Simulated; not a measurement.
Ga₂AsP (ordering on rocksalt): the band gap by level of theory

All numbers come from an electronic-structure code. (Calculated; non-magnetic; the phase may be known or hypothetical.)

An ordered 4-atom cell of Ga₂AsP on the rocksalt lattice (P4/mmm), relaxed with r2SCAN. Space group P4/mmm (No. 123), tetragonal; conventional cell a = 3.671 Å, c = 5.312 Å, 17.89 Å³ an atom. Around P lie 6 Ga at 2.60–2.66 Å; around Ga lie 4 As at 2.60 Å and 2 P at 2.66 Å; around As lie 6 Ga at 2.60–2.66 Å; around Ga lie 4 P at 2.60 Å and 2 As at 2.66 Å.

```
P Ga As
1.0
     3.67055    0.00000    0.00000
     0.00000    3.67055    0.00000
     0.00000    0.00000    5.31202
P Ga As
1 2 1
Direct
  0.00000 0.00000 0.00000
  0.00000 0.00000 0.50000
  0.50000 0.50000 0.00000
  0.50000 0.50000 0.50000
```

Relaxed lattice by functional, symmetry kept:
```
functional  k mesh  a (Å)  c (Å)  volume (Å³/atom)
       PBE   6×6×6  3.734  5.270             18.37
    r2SCAN   6×6×4  3.671  5.312             17.89
```

On this one geometry the levels give:
```json
{"level": "PBE", "k mesh": "8×8×6", "gap (eV)": "none (overlap 3.17)", "kind": "–", "edges": "–", "least direct gap (eV)": "–", "rough cost": "10 core-seconds"}
{"level": "PBE+SOC", "k mesh": "8×8×6", "gap (eV)": "none (overlap 3.16)", "kind": "–", "edges": "–", "least direct gap (eV)": "–", "rough cost": "60 core-seconds"}
{"level": "r2SCAN", "k mesh": "8×8×6", "gap (eV)": "none (overlap 3.30)", "kind": "–", "edges": "–", "least direct gap (eV)": "–", "rough cost": "18 core-seconds"}
```
All runs use a smearing of 0.02 eV.
Wave cutoffs: 420 eV, 500 eV (r2SCAN).
Points off the special ones are mesh points or PBE's searched band edges, reused at the other levels.
Costs come from shared machines and give only the order; PBE's includes the band path.

r2SCAN gives no gap: the lowest nominally empty band dips 3.30 eV below the top of the last filled one (its bottom at M, the top at Γ–X (0.70 of the way from Γ)), so the cell is a metal or semimetal at this level. PBE+SOC gives no gap: the lowest nominally empty band dips 3.16 eV below the top of the last filled one (its bottom at M, the top at Γ–X (0.70 of the way from Γ)), so the cell is a metal or semimetal at this level.

No level opens a gap, but no hybrid is among them, and semilocal functionals can close a real gap.

Only the levels marked +SOC include spin-orbit coupling.
